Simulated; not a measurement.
Theory: DFT PBE, scalar-relativistic, plane waves, PAW. Settings: cutoff 420 eV, Γ-centred meshes spaced at most about 0.3 Å⁻¹, and about 0.25 Å⁻¹ or finer for metals (2π included), Gaussian smearing. Spin is collinear.

Each guess is relaxed in cell and atoms at zero pressure, on a coarse mesh first where it starts far from rest and then on a converged one. The steps can't lower the symmetry of the start, but it can rise. Energies are static (0 K, no zero-point motion).

Two unrelaxed guesses for HfNbSe4:

A.

```
Hf Nb Se
1.0
    -3.09276    3.09276    4.09320
     3.09276   -3.09276    4.09320
     3.09276    3.09276   -4.09320
Hf Nb Se
1 1 4
Cartesian
  0.0000 0.0000 0.0000
  0.0000 0.0000 4.0932
  3.0928 0.0000 2.0466
  0.0000 3.0928 2.0466
  0.0000 0.0000 1.9542
  0.0000 0.0000 6.2322
```

B.

```
Hf Nb Se
1.0
     4.59556    0.00000    0.00000
     0.00000    4.59556    0.00000
     0.00000    0.00000    6.63358
Hf Nb Se
1 1 4
Direct
  0.00000 0.00000 0.50000
  0.50000 0.50000 0.00000
  0.50000 0.00000 0.26574
  0.50000 0.00000 0.73426
  0.00000 0.50000 0.73426
  0.00000 0.50000 0.26574
```

Question: Where do they end, and which end is lower?

Answer: B ends lower, by 1.39 eV/atom. A: I4/mmm at 26.1 Å³/atom → I4/mmm at 25.3 Å³/atom; B: P4/mmm at 23.3 Å³/atom → P4/mmm at 22.7 Å³/atom. Counting Se atoms around Hf and Nb (those within 1.25 times the shortest such distance or 1.15 times the sum of covalent radii), the end of A has Hf 2, Nb 2 and the end of B has Hf 8, Nb 8. End of A. Conventional cell: a = 5.486 Å, c = 10.077 Å. Hf is surrounded by 2 Se at 2.58 Å; Nb has 2 Se at 2.46 Å; Se on a site of symmetry -4m2 is surrounded by 4 Se at 2.74 Å; 1 more site not described. End of B. Conventional cell: a = 4.585 Å, c = 6.491 Å. Hf is surrounded by 8 Se at 2.83 Å; Nb is surrounded by 8 Se at 2.79 Å; around Se lie 2 Nb at 2.79 Å, 2 Hf at 2.83 Å and 6 Se at 3.19–3.31 Å.

Ends held by symmetry can be saddle points. Spin–orbit coupling, which can matter for Hf, is left out. The magnetic state reached may not be the lowest. Some structure types and database cells were kept out of the candidates from the start, so a known form may be missing.
